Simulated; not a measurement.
input.yaml

```yaml
crystal:
  lattice:
    - [4.4144220315, 0.0, 0.0]
    - [-2.2072110158, 3.8230016223, 0.0]
    - [0.0, 0.0, 2.7060407053]
  atoms:
    - { symbol: P, position: [0.0, 0.0, 0.0] }
    - { symbol: P, position: [0.3333333333, 0.6666666667, 0.5] }
    - { symbol: P, position: [0.6666666667, 0.3333333333, 0.5] }
hamiltonian:
  xc: pbe
  pseudopotentials:
    kind: paw
    paw:
      P: "pseudopotentials/P.paw"
basis:
  ecutwfc: 420
  fft_grid_basis: typed
kpoints:
  mp_grid: { grid: [8, 8, 12], shift: [0, 0, 0] }
magnetization:
  spin_polarized: false
scf:
  occupations: { method: fermi_dirac, width: 0.1 }
relax:
  max_steps: 60
  f_tol: 0.01
  cell: {}
```

Terminal output

```
Engine: dft, x86_64-unknown-linux-gnu
Pseudopotentials: kind: paw
Pseudopotential: P, paw, valence charge 5, recommended cutoff 420 eV (normal) 
Functional definition: PBE
  parameter kappa = 0.804
  parameter beta = 0.06672455060314922
  exchange = pbe_x(kappa = kappa, mu = beta*pi^2/3)
  correlation = pbe_c(beta = beta)
Crystal: 3 atoms, lattice volume = 45.668 Å³
Basis set: ecut = 420 eV, 903 PW (Γ), exchange–correlation on 60×60×40 points (8 copies of the dense FFT grid, shifted against one another)
Bands: 12, of which v1, the nominal top of the filled ones, is band 8 counted from 1 (7 counted from 0)
Symmetry: 24 space group operations
Space group: P6/mmm (ITA 191), of the structure as read, at distance tolerance 3.6e-5 Å
k-points: 70 of 768
Non-local potential: P, projectors of the file, l = 0: 2, l = 1: 2, l = 2: 2
PAW form: soft (Blöchl's): semilocal exchange-correlation on the pseudo side does not see the compensation charge
PAW one-centre angular grid: P, 110 points (default); XC on 64 Gauss nodes
Initial density: superposition of atomic densities (neutral atoms: chi_scale 0, normalization atom), corrected by the library's trained network
Initial wavefunctions: pseudopotential atomic-orbital guess
Functional: x = pbe(κ = 0.804, μ = 0.2195149727645171), c = pbe(β = 0.06672455060314922)
SCF iter   1: F=—  HF=-2264.903659 eV  |F-HF|=—  |Δ(HF+E_count)|=         —  Δρ=2.67e-3  dr2=1.44e-3  ethr=1.77e-3  ⟨swp⟩=6.5  Hψ=13012  notcnv=0  defer=12
automatic band count: the SCF goes on with 16 bands, as 12 were too few: the levels above may hold too much charge
SCF iter   2: F=—  HF=-2264.904104 eV  |F-HF|=—  |Δ(HF+E_count)|=   4.44e-4  Δρ=1.62e-3  dr2=5.45e-4  ethr=9.62e-6  ⟨swp⟩=2.2  Hψ=2064  notcnv=0  defer=16
SCF iter   3: F=—  HF=-2264.904472 eV  |F-HF|=—  |Δ(HF+E_count)|=   3.69e-4  Δρ=1.87e-4  dr2=2.26e-5  ethr=3.64e-6  ⟨swp⟩=2.0  Hψ=1522  notcnv=0  defer=16
SCF iter   4: F=—  HF=-2264.904476 eV  |F-HF|=—  |Δ(HF+E_count)|=   3.25e-6  Δρ=8.32e-5  dr2=3.85e-6  ethr=1.51e-7  ⟨swp⟩=1.4  Hψ=1102  notcnv=0  defer=16
iter 5 did not close the SCF: its close was put off for the readings that it lacked (scf_convergence_deferred on its scf_iter line)
SCF iter   5: F=-2264.904475 eV  HF=-2264.904475 eV  |F-HF|=7.86e-9  |Δ(HF+E_count)|=   5.24e-7  Δρ=7.72e-6  dr2=1.82e-8  ethr=2.57e-8  ⟨swp⟩=2.2  Hψ=1507  notcnv=0  defer=16
SCF iter   6: F=-2264.904475 eV  HF=-2264.904475 eV  |F-HF|=3.72e-9  |Δ(HF+E_count)|=   1.25e-8  Δρ=2.99e-6  dr2=5.38e-9  ethr=1.21e-10  ⟨swp⟩=2.1  Hψ=3425  notcnv=0
SCF 1 converged in 6 iterations: F = -2264.904475 eV  dr2 = 5.38e-9
...
iter 4 did not close the SCF: its close was put off for the readings that it lacked (scf_convergence_deferred on its scf_iter line)
SCF iter   4: F=-2265.018727 eV  HF=-2265.018727 eV  |F-HF|=1.36e-12  |Δ(HF+E_count)|=  5.46e-12  Δρ=6.19e-8  dr2=3.21e-13  ethr=1.00e-12  ⟨swp⟩=1.0  Hψ=1122  notcnv=0
iter 5 did not close the SCF: its close was put off for the readings that it lacked (scf_convergence_deferred on its scf_iter line)
SCF iter   5: F=-2265.018727 eV  HF=-2265.018727 eV  |F-HF|=9.09e-13  |Δ(HF+E_count)|=  9.09e-13  Δρ=5.10e-9  dr2=2.76e-15  ethr=1.00e-12  ⟨swp⟩=1.0  Hψ=1123  notcnv=0
iter 6 did not close the SCF: its close was put off for the readings that it lacked (scf_convergence_deferred on its scf_iter line)
SCF iter   6: F=-2265.018727 eV  HF=-2265.018727 eV  |F-HF|=9.09e-13  |Δ(HF+E_count)|=  1.36e-12  Δρ=8.24e-10  dr2=1.41e-16  ethr=1.00e-12  ⟨swp⟩=1.0  Hψ=1122  notcnv=0
SCF iter   7: F=-2265.018727 eV  HF=-2265.018727 eV  |F-HF|=9.09e-13  |Δ(HF+E_count)|=  1.82e-12  Δρ=2.59e-10  dr2=1.05e-17  ethr=1.00e-12  ⟨swp⟩=2.0  Hψ=2845  notcnv=0
SCF 6 converged in 7 iterations: F = -2265.018727 eV  dr2 = 1.05e-17
relax step   6: F+E_penalty+E_count = -2265.01872737 eV  Δ(F+E_penalty+E_count) = +1.155e-4 eV  max|allowed force component| = 7.401e-17 eV/Å  Δτ_max = 0.0000 Å  P = -0.024 GPa  Ω = 43.191 Å³  stress off target by 3.93e-2 GPa  SCF on the basis re-selected at this cell (its energy is not comparable with the rows above)  (7 SCF iters)
basis re-selected at this cell: Δ(F+E_penalty+E_count) = +1.155e-4 eV, ΔP = -0.006 GPa vs the last step (what re-selecting the basis moved, of the pressure what is left beyond the Pulay correction that the steps carried, after the strain that the cell walked since its last selection, with what the two solves' SCF thresholds leave and, on support functions, any second-order correction that the steps lacked; it is no measure of the basis error at this ecutwfc). The dense FFT grid was sized anew with the basis: this SCF ran on 30×30×18 points, the steps before it on 30×30×20, so part of this shift can come from that change (see relax.cell in the input reference). This SCF's stress stands 3.93e-2 GPa from its target on what of the cell is left free (relax.cell.stress_tol is 5.00e-2 GPa) and its largest allowed force component is 7.40e-17 eV/Å (relax.f_tol is 1.00e-2 eV/Å): within both
SCF converged after 7 iterations
Free energy (F): -2265.018727 eV
Harris-Foulkes:  -2265.018727 eV  (|F-HF|=9.09e-13)
Internal energy: -2264.975328 eV  (E = F + TS)
E sigma→0 (E₀):  -2264.997027 eV
Entropy (-TS):   -0.043400 eV (-14.467 meV/atom)
Fermi energy:    11.163207 eV
--- Per-component energies (eV) ---
  E_band       = 71.400589
  E_kinetic    = 209.302455
  E_local      = -52.610325  (includes V_loc(G=0)·N_el)
  E_nonlocal   = 100.408098
  E_hartree    = 9.474687
  E_xc         = -184.179224
  E_vxc        = -182.370130  (∫ρ·V_xc dr)
  E_paw        = -1707.554124  (= ΣΔE_a)
  E_vpaw       = -22.278895  (= ΣTr[D̂ρ^β])
  E_aug_tail   = 0.000010  (compensation charges beyond the density's cutoff)
  E_ewald      = -639.816905
  E_smearing   = -0.043400  (= −TS)
  E_closure    = 0.000000  (closes the sum)
  Σ components = -2265.018727   (vs F -2265.018727, Δ=0.00e0)
--- Forces (eV/Å), atoms counted from 1 ---
  atom   1  P     -0.00000000    -0.00000000     0.00000000
  atom   2  P      0.00000000     0.00000000     0.00000000
  atom   3  P     -0.00000000    -0.00000000     0.00000000
  max |Σ_I F_I| component: 5.55e-17 eV/Å
--- Stress (GPa, compression-positive) ---
       -0.039284       0.000000       0.000000
       -0.000000      -0.039284       0.000000
        0.000000       0.000000       0.007487
  P = ⅓ Tr σ = -0.0237 GPa (-0.237 kbar)
--- Relaxed structure (5 steps of the walk, 5 accepted, 1 SCFs on fresh bases) ---
  F+E_penalty+E_count = -2265.01872737 eV   max|allowed force component| = 7.401e-17 eV/Å   (the final SCF, on the basis selected at the relaxed cell)
  cell:  # Å, volume = 43.1906 Å³
    - [4.455905232070906, 2.9138806389268706e-11, 0.0]
    - [-2.227952616060688, 3.858927127814829, 0.0]
    - [0.0, 0.0, 2.5118082386102563]
  atoms:
    - { symbol: P, position: [6.881684837900533e-35, 5.037742942977811e-35, 0.0] }
    - { symbol: P, position: [0.3333333333333333, 0.6666666666666666, 0.49999999999999994] }
    - { symbol: P, position: [0.6666666666666665, 0.3333333333333333, 0.49999999999999994] }
```

Command:

```sh
dft run input.yaml --threads 1 --pin off --max-ram 3584MiB --backend cpu --events-out ev --progress --plain --runs-dir out
```

On 1 thread of Intel(R) Xeon(R) Platinum 8259CL CPU @ 2.50GHz (Skylake/Cascade Lake) (shared host) this took about 22 s of wall time and 22 s of CPU time.
